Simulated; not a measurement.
All cells below were computed with r2SCAN (plane-wave PAW, no spin polarisation, atoms fixed as given).

**Question.** Rank them by formation energy per atom at these unrelaxed geometries, against the elements' usual phases, most negative first.
A.
AgAs (500 eV, 10×10×10 mesh on the cell that ran, as a rule the primitive one, cold 0.0612 eV)
Space group Fm-3m (No. 225). a = 5.665 Å, b = 5.665 Å, c = 5.665 Å, α = 90.00°, β = 90.00°, γ = 90.00°
| atom | site | symmetry | x | y | z |
| --- | --- | --- | --- | --- | --- |
| Ag | 4b | m-3m | 0.5000 | 0.0000 | 0.0000 |
| As | 4a | m-3m | 0.0000 | 0.0000 | 0.0000 |
B.
LaGe (500 eV, 4×4×3 mesh on the cell that ran, as a rule the primitive one, fermi-dirac 0.1 eV)
```cif
data_structure
_symmetry_space_group_name_H-M 'P 1'
_symmetry_Int_Tables_number 1
_cell_length_a 4.3416
_cell_length_b 5.0626
_cell_length_c 6.3957
_cell_angle_alpha 113.616
_cell_angle_beta 88.652
_cell_angle_gamma 87.632
_cell_volume 128.57
loop_
_atom_site_label
_atom_site_type_symbol
_atom_site_fract_x
_atom_site_fract_y
_atom_site_fract_z
_atom_site_occupancy
Ge1 Ge 0.75369 0.07742 0.13295 1
Ge2 Ge 0.24919 0.94366 0.86633 1
La1 La 0.74620 0.35511 0.71960 1
La2 La 0.23631 0.65698 0.26991 1
```
C.
Mg3Au (500 eV, 5×5×5 mesh on the cell that ran, as a rule the primitive one, tetrahedron)
Space group Pm-3n (No. 223). a = 5.196 Å, b = 5.196 Å, c = 5.196 Å, α = 90.00°, β = 90.00°, γ = 90.00°
```
atom  site  symmetry       x       y       z
  Mg    6c     -4m.2  0.2500  0.0000  0.5000
  Au    2a      m-3.  0.0000  0.0000  0.0000
```

**Answer.** B (-0.72 eV), C (-0.26 eV), A (0.43 eV).

Origins: LaGe, a known structure type with other elements, at an estimated volume; AgAs, a known structure type with other elements, at an estimated volume; Mg3Au, a known structure type with other elements, at an estimated volume. Caveats for one or more cells: the k mesh is coarse if the cell is a metal; many states at the Fermi level without spin polarisation, so a magnetic state may lie lower; empty levels are not fully converged.

Run times: 3 timed runs behind this (inputs of 2 to 8 atoms) took 14 to 74 s of wall time each, on one thread of Intel Xeon Platinum 8488C (Sapphire Rapids), where recorded. Some hosts were shared, and the program was a development build.
